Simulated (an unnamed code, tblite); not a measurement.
# Te$_{2}$Mo with GFN1-xTB from a Python script

These are simulated results from tblite 0.8.0, not measurements. The cell was built from a prototype and was relaxed with r2SCAN+rVV10 in plane waves (unnamed code). It may be hypothetical. It is a pair of stacked sheets, repeated along a and b, with vacuum along c. All runs are without spin polarisation.

In-plane lattice: a = 3.543 Å, b = 3.543 Å, γ = 120.0°; thickness between the outer nuclei 10.85 Å. Mo is surrounded by 6 Te at 2.72 Å; Te is surrounded by 3 Mo at 2.72 Å.

tblite solves periodic systems at the zone centre alone, so the script builds a cluster of 3×3×1 conventional cells (54 atoms), which folds in a coarse mesh of k points.

run.py reads:

```python
import json
from ase import Atoms
from ase.build import make_supercell
from ase.units import Bohr, GPa, Hartree
from tblite.interface import Calculator

atoms = Atoms(['Mo', 'Te', 'Te', 'Mo', 'Te', 'Te'],
              cell=[[3.54270945, 0.0, 0.0], [-1.77135472, 3.06807638, 0.0], [0.0, 0.0, 45.53436512]],
              scaled_positions=[[0.333333333, 0.666666667, 0.227666093], [0.666666667, 0.333333333, 0.267051787], [0.666666667, 0.333333333, 0.188283915], [0.333333333, 0.666666667, 0.387254087], [0.0, 0.0, 0.426636265], [0.0, 0.0, 0.347868393]],
              pbc=True)
cluster = make_supercell(atoms, [[3, 0, 0], [0, 3, 0], [0, 0, 1]])
calc = Calculator('GFN1-xTB', cluster.numbers, cluster.positions / Bohr, lattice=cluster.cell[:] / Bohr, periodic=cluster.pbc)
calc.set('temperature', 0.02 / Hartree)
calc.set('max-iter', 150)
res = calc.singlepoint()
levels = res.get('orbital-energies') * Hartree
nv = round(res.get('orbital-occupations').sum() / 2)
cells = len(cluster) // len(atoms)
out = {'energy_per_cell': res.get('energy') * Hartree / cells, 'homo': levels[nv - 1], 'lumo': levels[nv],
       'stress': (-res.get('virial') * Hartree / cluster.get_volume() / GPa).tolist(), 'charges': res.get('charges')[:len(atoms)].tolist(), 'electrons': 2 * nv / cells}
json.dump(out, open('results.json', 'w'))
for key, value in out.items():
    print(key, value)
```

Command: `python run.py`.

The log:

```
------------------------------------------------------------
  cycle        total energy    energy error   density error
------------------------------------------------------------
      1     -176.4163457482  -1.7649830E+02   6.2548560E-01
      2     -175.5888051952   8.2754055E-01   6.4895547E-01
      3     -177.0881544292  -1.4993492E+00   3.1347319E-01
      4     -172.7474231395   4.3407313E+00   2.3408172E-01
      5     -177.1447427335  -4.3973196E+00   2.8330227E-02
      6     -177.1510523473  -6.3096138E-03   9.5441202E-03
      7     -177.1514193186  -3.6697132E-04   2.8879250E-04
      8     -177.1514196165  -2.9786042E-07   1.2976580E-04
      9     -177.1514198750  -2.5851989E-07   1.9323392E-05
------------------------------------------------------------

energy_per_cell -535.6150745537897
homo -8.90963726636656
lumo -8.100142331342207
stress [[-1.7817462400459427, -5.5622654423297756e-05, 7.959123809099602e-07], [-5.5622654423160516e-05, -1.7818092700665455, 8.813157155207502e-07], [7.959123808115315e-07, 8.813157156533269e-07, -0.08106549306611321]]
charges [-0.2193941674715566, 0.10291994422565606, 0.11648754207876136, -0.2193965591820055, 0.1164796976407217, 0.10291511491402093]
electrons 36.0
```

The cycle table is in hartree for the whole cluster, and the lines after it are in eV (the energy for one cell). The printed stress is in GPa and positive in compression, and the pressure is its mean diagonal, here averaged over the vacuum too.

GFN1-xTB gives a gap of 0.81 eV. On the same cell, plane-wave PBE (unnamed code, 12×12×1 k points and the special points) gives a gap of 1.07 eV and r2SCAN a gap of 1.15 eV; on shared hosts these took about 43 and 94 core-seconds on the 6-atom cell. Spin-orbit coupling, left out in all these runs, can cut or reorder the gap by tenths of an eV, up to about 1 eV with Pb or Bi. xTB was fitted to molecules, so gaps, charges and pressures of solids can be far off, and the gap also depends on the size of the cluster.

xTB was fitted mostly to molecules, and a small cluster samples few k points, so gaps, pressures and kinks along a curve can be far from a solid's.

No spin-orbit coupling is included; it can move band edges with weight on the heavy atoms by tenths of an eV.
